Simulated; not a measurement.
Level of theory: DFT PBE, scalar-relativistic, plane waves, PAW. All cells share a 420 eV cutoff and Γ-centred k meshes spaced at most about 0.3 Å⁻¹ (about 0.25 or finer for metals, 2π included). No spin polarisation in the final relaxations.

Temperature and zero-point effects are left out.

Compare these two cells of ScAl2, each relaxed at this level.

A. Space group P4/mmm (No. 123), tetragonal, a = 4.656 Å, c = 3.222 Å. Sc has 8 Al at 2.83 Å and 2 Sc at 3.22 Å; Al is surrounded by 4 Sc at 2.83 Å and 6 Al at 3.22–3.29 Å.

B. Space group Fm-3m (No. 225), cubic, a = 6.499 Å. Around Sc lie 8 Al at 2.81 Å; Al is surrounded by 4 Sc at 2.81 Å and 6 Al at 3.25 Å.

Question: Which form is favoured at zero pressure, and by what margin per atom?

Answer: A is lower, by 166 meV/atom. A has space group P4/mmm (No. 123), 23.3 Å³/atom and no gap on its mesh; B has the fluorite type, space group Fm-3m (No. 225), 22.9 Å³/atom and no gap. Counting all near atoms (those within 1.25 times the shortest distance at each site; a plus sign parts nearer from farther groups), A has Sc 8+2, Al 4+6 and B has Sc 8, Al 4+6. Both come from invented guesses. A third cell relaxed alike, in Fd-3m, lies 0.50 eV/atom below the lower of the two.

Cells relaxed within their symmetry can be saddle points.

Cost: 3 of the runs behind this (PBE cell relaxation; inputs of 3 to 6 atoms) needed 5.8 to 17 s of wall time each, on one thread of Intel Xeon 6975P-C (Granite Rapids). Launch command: `dft run input.yaml --threads 1 --pin off --max-ram 2560MiB --backend cpu --events-out ev --progress --plain --runs-dir out`. The hosts were shared with other jobs. The program was a development build.
